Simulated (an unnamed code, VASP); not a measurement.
## One calculation of HgSe, two programs

INCAR

```
SYSTEM = HgSe
PREC = Accurate
ENCUT = 520
EDIFF = 1E-6
ISMEAR = 0
SIGMA = 0.05
LREAL = .False.
LASPH = .True.
NELM = 100
ALGO = Fast
ISIF = 2
LWAVE = .False.
LCHARG = .True.
GGA = PS
LELF = .True.
LVHAR = .True.
NBANDS = 16
```

KPOINTS

```
Automatic mesh
0
Gamma
  6 6 6
  0 0 0
```

File POSCAR:

```
HgSe
1.0
    3.5830681125      0.0000000000      0.0000000000
    0.0000000000      3.5830681125      0.0000000000
    0.0000000000      0.0000000000      3.5830681125
Hg Se
1 1
Direct
    0.0000000000      0.0000000000      0.0000000000
    0.5000000000      0.5000000000      0.5000000000
```

Input for the unnamed code:

```yaml
crystal:
  lattice:
    - [3.5830681125, 0.0, 0.0]
    - [0.0, 3.5830681125, 0.0]
    - [0.0, 0.0, 3.5830681125]
  atoms:
    - { symbol: Hg, position: [0.0, 0.0, 0.0] }
    - { symbol: Se, position: [0.5, 0.5, 0.5] }
basis:
  ecutwfc: 420
kpoints:
  mp_grid: { grid: [6, 6, 6] }
hamiltonian:
  xc: pbesol
scf:
  occupations: { method: gaussian, width: 0.05 }
output:
  forces: true
  stress: true
  eigenvalues: true
```

Measurements of this composition are mostly on another form, of space group No. 216.

Alike in both runs: task single point; functional PBEsol; k mesh 6 × 6 × 6; occupations gaussian, width 0.05 eV; no spin polarisation.

|  | VASP | unnamed code |
| --- | --- | --- |
| version | VASP 6.6.1 | unnamed code |
| potentials or method | VASP PAW PBE potentials, release 64 (Hg, Se) | scalar-relativistic, plane waves, PAW |
| plane-wave cutoff (eV) | 520 | 420 |
| valence electrons in the cell | 18 | 36 |

The unnamed code gave:

* gap on the k mesh at the Fermi level (eV): none
* pressure (GPa): -3.3

Question: What did VASP give for the same quantities?

Answer: gap on the k mesh at the Fermi level (eV): none; pressure (GPa): -3.1.

A gap of «none» marks a metal or a gap that the smearing closes. The functional is the same, so the differences come from potentials, cutoffs and numerics. The two sets of potentials don't hold the same shells in valence.

Caveats: the PAW data sets were made with another functional, which shifts forces and pressure a little (VASP). Spin-orbit coupling is left out, which matters for the levels of Hg.

Run times:

|  | unnamed code | VASP |
| --- | --- | --- |
| wall time | 2.3 s | not given |
| run on | 1 thread | 1 core |
| processor | not recorded | Intel Xeon Platinum 8488C (Sapphire Rapids) |
| launch command | `dft run input.yaml --threads 1 --pin off --max-ram 1228MiB --backend cpu --events-out ev --progress --plain --runs-dir out` | `mpirun -np 1 vasp_std > vasp.out` |

Each time is that of a single run on a shared host, so it is rough. A run may also have computed things that aren't shown. The unnamed code was a development build. These times show the scale of the cost.
